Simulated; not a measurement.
Input

```yaml
crystal:
  lattice:
    - [2.7061998572, 0.0, 0.0]
    - [0.0, 2.7061998572, 0.0]
    - [0.0, 0.0, 2.7061998572]
  atoms:
    - { symbol: W, position: [0.0, 0.0, 0.0] }
hamiltonian:
  xc: pbe
  pseudopotentials:
    kind: paw
    paw:
      W: "pseudopotentials/W.paw"
basis:
  ecutwfc: 420
  fft_grid_basis: typed
kpoints:
  mp_grid: { grid: [19, 19, 19], shift: [0, 0, 0] }
magnetization:
  spin_polarized: false
scf:
  occupations: { method: fermi_dirac, width: 0.1 }
output:
  stress: true
```

Output

```
Engine: dft, x86_64-unknown-linux-gnu
Pseudopotentials: kind: paw
Pseudopotential: W, paw, valence charge 14, recommended cutoff 420 eV (normal) 
Functional definition: PBE
  parameter kappa = 0.804
  parameter beta = 0.06672455060314922
  exchange = pbe_x(kappa = kappa, mu = beta*pi^2/3)
  correlation = pbe_c(beta = beta)
Crystal: 1 atoms, lattice volume = 19.819 Å³
Basis set: ecut = 420 eV, 389 PW (Γ)
Bands: 11, of which v1, the nominal top of the filled ones, is band 7 counted from 1 (6 counted from 0)
Symmetry: 48 space group operations
Space group: Pm-3m (ITA 221), of the structure as read, at distance tolerance 2.7e-5 Å
k-points: 220 of 6859
Non-local potential: W, projectors of the file, l = 0: 3, l = 1: 2, l = 2: 2, l = 3: 1
PAW form: soft (Blöchl's): semilocal exchange-correlation on the pseudo side does not see the compensation charge
PAW one-centre angular grid: W, 590 points (default); XC on 64 Gauss nodes
Initial density: superposition of atomic densities (neutral atoms: chi_scale 0, normalization atom), corrected by the library's trained network
Initial wavefunctions: pseudopotential atomic-orbital guess
Functional: x = pbe(κ = 0.804, μ = 0.2195149727645171), c = pbe(β = 0.06672455060314922)
SCF iter   1: F=—  HF=-10383.331920 eV  |F-HF|=—  |Δ(HF+E_count)|=         —  Δρ=3.82e-3  dr2=1.05e-3  ethr=1.77e-3  ⟨swp⟩=5.0  Hψ=13249  notcnv=0
SCF iter   2: F=—  HF=-10383.332358 eV  |F-HF|=—  |Δ(HF+E_count)|=   4.38e-4  Δρ=2.32e-3  dr2=4.03e-4  ethr=7.51e-6  ⟨swp⟩=1.8  Hψ=4613  notcnv=0
SCF iter   3: F=—  HF=-10383.332553 eV  |F-HF|=—  |Δ(HF+E_count)|=   1.95e-4  Δρ=2.12e-4  dr2=5.25e-6  ethr=2.88e-6  ⟨swp⟩=1.9  Hψ=2745  notcnv=0
SCF iter   4: F=—  HF=-10383.332551 eV  |F-HF|=—  |Δ(HF+E_count)|=   2.40e-6  Δρ=6.95e-5  dr2=3.72e-7  ethr=3.75e-8  ⟨swp⟩=2.1  Hψ=3765  notcnv=0
iter 5 did not close the SCF: its close was put off for the readings that it lacked (scf_convergence_deferred on its scf_iter line)
SCF iter   5: F=-10383.332551 eV  HF=-10383.332551 eV  |F-HF|=3.64e-9  |Δ(HF+E_count)|=   2.04e-7  Δρ=1.74e-5  dr2=2.78e-8  ethr=2.65e-9  ⟨swp⟩=2.0  Hψ=2893  notcnv=0
SCF iter   6: F=-10383.332551 eV  HF=-10383.332551 eV  |F-HF|=2.44e-9  |Δ(HF+E_count)|=   4.91e-9  Δρ=6.28e-6  dr2=3.71e-9  ethr=1.99e-10  ⟨swp⟩=2.0  Hψ=8018  notcnv=0
SCF 1 converged in 6 iterations: F = -10383.332551 eV  dr2 = 3.71e-9
SCF converged after 6 iterations
Free energy (F): -10383.332551 eV
Harris-Foulkes:  -10383.332551 eV  (|F-HF|=2.44e-9)
Internal energy: -10383.303226 eV  (E = F + TS)
E sigma→0 (E₀):  -10383.317889 eV
Entropy (-TS):   -0.029325 eV (-29.325 meV/atom)
Fermi energy:    17.312711 eV
--- Per-component energies (eV) ---
  E_band       = -151.280880
  E_kinetic    = 445.104269
  E_local      = -810.403276  (includes V_loc(G=0)·N_el)
  E_nonlocal   = 2.518725
  E_hartree    = 285.927789
  E_xc         = -264.357375
  E_vxc        = -235.432872  (∫ρ·V_xc dr)
  E_paw        = -8562.566347  (= ΣΔE_a)
  E_vpaw       = -124.921703  (= ΣTr[D̂ρ^β])
  E_aug_tail   = -0.000059  (compensation charges beyond the density's cutoff)
  E_ewald      = -1479.526952
  E_smearing   = -0.029325  (= −TS)
  E_closure    = 0.000000  (closes the sum)
  Σ components = -10383.332551   (vs F -10383.332551, Δ=0.00e0)
--- Stress (GPa, compression-positive) ---
      -13.699505       0.000000       0.000000
        0.000000     -13.699505       0.000000
        0.000000       0.000000     -13.699505
  P = ⅓ Tr σ = -13.6995 GPa (-136.995 kbar)
```

The PBE equation of state behind this needed 4.9 s of wall time on one thread (processor not recorded). The program was a development build.
